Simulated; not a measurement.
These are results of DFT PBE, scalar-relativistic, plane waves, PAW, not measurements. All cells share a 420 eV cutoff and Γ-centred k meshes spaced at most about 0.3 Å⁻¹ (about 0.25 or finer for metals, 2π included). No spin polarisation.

All energies are static (0 K, no zero-point motion).

Task: Which of these relaxed structures of Hf3NbO2 is the lowest in energy?
A.

```
CELL_PARAMETERS angstrom
6.25416 0.00000 0.00000
-3.12708 5.41626 0.00000
0.00000 0.00000 2.75245
ATOMIC_POSITIONS crystal
Hf 0.50000 0.00000 0.00000
Hf 0.00000 0.50000 0.00000
Hf 0.50000 0.50000 0.00000
Nb 0.00000 0.00000 0.50000
O 0.33333 0.66667 0.50000
O 0.66667 0.33333 0.50000
```

B.

```
CELL_PARAMETERS angstrom
2.85477 0.00000 0.00000
0.00000 2.85477 0.00000
0.00000 0.00000 10.83756
ATOMIC_POSITIONS crystal
Hf 0.00000 0.00000 0.00000
Hf 0.00000 0.00000 0.71842
Hf 0.00000 0.00000 0.28158
Nb 0.50000 0.50000 0.50000
O 0.50000 0.50000 0.88352
O 0.50000 0.50000 0.11648
```

C.

```
CELL_PARAMETERS angstrom
3.36287 0.00000 0.00000
-1.68143 2.91233 0.00000
0.00000 0.00000 10.57747
ATOMIC_POSITIONS crystal
Hf 0.33333 0.66667 0.71114
Hf 0.66667 0.33333 0.28886
Hf 0.00000 0.00000 0.00000
Nb 0.00000 0.00000 0.50000
O 0.33333 0.66667 0.91765
O 0.66667 0.33333 0.08235
```

Result: C. The next of these, A, lies 228 meV/atom higher. Forms: C P-3m1; A P6/mmm; B P4/mmm. Counting O atoms around Hf and Nb (those within 1.25 times the shortest such distance or 1.15 times the sum of covalent radii, 1.27 where that leaves under three; a plus sign parts nearer from farther groups; the shortest distance is added where it exceeds 1.18 times the sum of covalent radii; a slash parts the counts of unlike sites): C has Hf 1/6, Nb 6+6 from 4.8 Å; A has Hf 4, Nb 6 from 3.6 Å; B has Hf 4/8, Nb 2+8 from 4.2 Å. All come from invented guesses.

Spin–orbit coupling, which can matter for Hf, is left out. In P-3m1, P6/mmm, P4/mmm an odd number of electrons in the primitive cell allows no gap without spin; a larger cell or a magnetic state could open one. A magnetic state wasn't ruled out in cells without spin, among them P-3m1, P6/mmm, P4/mmm. Cells relaxed within their symmetry can be saddle points. Some candidate types were left out of the draw beforehand, so a known form may be missing.
